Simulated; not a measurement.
Equation of state of carbon, lonsdaleite

Method: DFT, BLYP, plane waves (420 eV) with PAW, scalar-relativistic. The PAW files were generated under PBE, with cores re-solved for the functional.

The cell is scaled uniformly from the relaxed one, with fractional coordinates and shape fixed. Energies are extrapolated to zero smearing, pressures are those at the given smearing. Because the bonds are stretched with the cell, B₀ of this curve lies above the true bulk modulus of such a structure. Magnetic state: spin not included.

```json
{"V (Å³/atom)": "5.135", "E − E₀ (meV/atom)": "130.3", "P (GPa)": "65.96"}
{"V (Å³/atom)": "5.369", "E − E₀ (meV/atom)": "54.1", "P (GPa)": "39.63"}
{"V (Å³/atom)": "5.602", "E − E₀ (meV/atom)": "12.6", "P (GPa)": "17.92"}
{"V (Å³/atom)": "5.836", "E − E₀ (meV/atom)": "0.0", "P (GPa)": "-0.01"}
{"V (Å³/atom)": "6.069", "E − E₀ (meV/atom)": "11.1", "P (GPa)": "-14.84"}
{"V (Å³/atom)": "6.302", "E − E₀ (meV/atom)": "41.9", "P (GPa)": "-27.07"}
{"V (Å³/atom)": "6.536", "E − E₀ (meV/atom)": "88.9", "P (GPa)": "-37.15"}
```

(1) Fit a third-order Birch-Murnaghan equation.

Answers

(1) V₀ = 5.84 Å³/atom, B₀ = 406 GPa, B₀′ = 3.8.

Time and hardware: 7 timed runs behind this (BLYP equation of state; inputs of 4 atoms) took 0.5 to 0.84 s of wall time each (median 0.59 s), on 2 threads (processor not recorded). The program was a development build.
